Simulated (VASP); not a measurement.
# CF₃: saddle point by the improved dimer method

CF₃, molecule in box, 4 atoms in the cell.

| Functional | Barrier (eV) | Barrier with zero-point energies (eV) | Imaginary frequency (cm⁻¹) | Imaginary modes at the saddle | Attempt frequency (THz) | Time (s) |
|---|---|---|---|---|---|---|
| PBE0 | 1.162 | 1.122 | 1174 | 1 | 23.9 | 1394 |
| HSE06 | 1.163 | 1.123 | 1175 | 1 | 23.9 | 3254 |

Limits: the rate treats all free modes as harmonic and leaves out rotations of the whole molecule.

## Input of the first row

INCAR.step1:
```
  PREC = Normal
  ENCUT = 400
  EDIFF = 1E-7
  ISMEAR = 0
  SIGMA = 0.01
  ISYM = 0
  LREAL = False
  LASPH = True
  NELM = 100
  ALGO = All
  LWAVE = False
  LCHARG = False
  ISPIN = 2
  NUPDOWN = 1
  MAGMOM = 1.0 1.0 1.0 1.0
  GGA = PE
  LHFCALC = True
  AEXX = 0.25
  TIME = 0.4
  PRECFOCK = Fast
  IBRION = 2
  NSW = 100
  ISIF = 2
  EDIFFG = -0.005
  POTIM = 0.5
```

INCAR.step2, as INCAR.step1 but for:
```
- IBRION = 2
- NSW = 100
- ISIF = 2
- EDIFFG = -0.005
- POTIM = 0.5
+ IBRION = 5
+ NFREE = 2
+ POTIM = 0.015
+ NSW = 1
```

INCAR.step3, as INCAR.step2 but for:
```
- IBRION = 5
- NFREE = 2
- POTIM = 0.015
- NSW = 1
+ IBRION = 44
+ NSW = 600
+ EDIFFG = -0.01
```

KPOINTS:
```
k-points
0
Gamma
  1 1 1
```

POSCAR.step1:
```
CF3
1.0
    8.0000000000      0.0000000000      0.0000000000
    0.0000000000      9.5000000000      0.0000000000
    0.0000000000      0.0000000000      8.0000000000
C F
1 3
Direct
    0.4590609375      0.5000000000      0.5383140498
    0.6172675886      0.5000000000      0.4872286501
    0.3799576120      0.6153776664      0.4872286501
    0.3799576120      0.3846223336      0.4872286501
```

POSCAR.step2:
```
CF3
1.0
    8.0000000000      0.0000000000      0.0000000000
    0.0000000000      9.5000000000      0.0000000000
    0.0000000000      0.0000000000      8.0000000000
C F
1 3
Direct
    0.4590609375      0.5000000000      0.5000000000
    0.6228171875      0.5000000000      0.5000000000
    0.3771828125      0.6194249032      0.5000000000
    0.3771828125      0.3805750968      0.5000000000
```

POSCAR.step3:
```
CF3
1.0
    8.0000000000      0.0000000000      0.0000000000
    0.0000000000      9.5000000000      0.0000000000
    0.0000000000      0.0000000000      8.0000000000
C F
1 3
Direct
    0.4590609375      0.5000000000      0.5000000000
    0.6228171875      0.5000000000      0.5000000000
    0.3771828125      0.6194249032      0.5000000000
    0.3771828125      0.3805750968      0.5000000000

   -0.0000971884      0.0000589334      0.9388349294
   -0.0001668836     -0.0000583682     -0.1983670828
   -0.0001422210     -0.0000082209     -0.1990354394
   -0.0001866137      0.0000263068     -0.1990584579
```

POSCAR.step4:
```
CF3
1.0
    8.0000000000      0.0000000000      0.0000000000
    0.0000000000      9.5000000000      0.0000000000
    0.0000000000      0.0000000000      8.0000000000
C F
1 3
Direct
    0.4590734113      0.4999999962      0.5000054183
    0.6234196924      0.5000000098      0.4999982963
    0.3768753382      0.6198719102      0.4999983603
    0.3768753082      0.3801280838      0.4999978814
```

POSCAR.step5:
```
CF3
1.0
    8.0000000000      0.0000000000      0.0000000000
    0.0000000000      9.5000000000      0.0000000000
    0.0000000000      0.0000000000      8.0000000000
C F
1 3
Direct
    0.4590696332      0.4999999768      0.5375406903
    0.6164339504      0.5000000094      0.4874761942
    0.3803700809      0.6148287755      0.4874916665
    0.3803700855      0.3851712383      0.4874914490
```

Commands (each step's output is kept before the next begins):
```
cat potpaw_PBE.64/C/POTCAR potpaw_PBE.64/F/POTCAR > POTCAR
cp INCAR.step1 INCAR
cp POSCAR.step1 POSCAR
mpirun -np 4 vasp_gam > vasp.out
cp INCAR.step2 INCAR
cp POSCAR.step2 POSCAR
mpirun -np 4 vasp_gam > vasp.out
# the block under the positions in POSCAR is the starting axis: the most unstable mode of the Hessian, divided by the root of the mass
cp INCAR.step3 INCAR
cp POSCAR.step3 POSCAR
mpirun -np 4 vasp_gam > vasp.out
# POSCAR: the saddle point
cp INCAR.step2 INCAR
cp POSCAR.step4 POSCAR
mpirun -np 4 vasp_gam > vasp.out
# POSCAR: the relaxed minimum
cp POSCAR.step5 POSCAR
mpirun -np 4 vasp_gam > vasp.out
```

Changes of the last row against the first:
```
(all steps)
- AEXX = 0.25
+ HFSCREEN = 0.2
```

VASP 6.6.1 took 1394 s on 4 cores (Intel Xeon Platinum 8259CL @ 2.50GHz (Skylake/Cascade Lake)), a shared host.
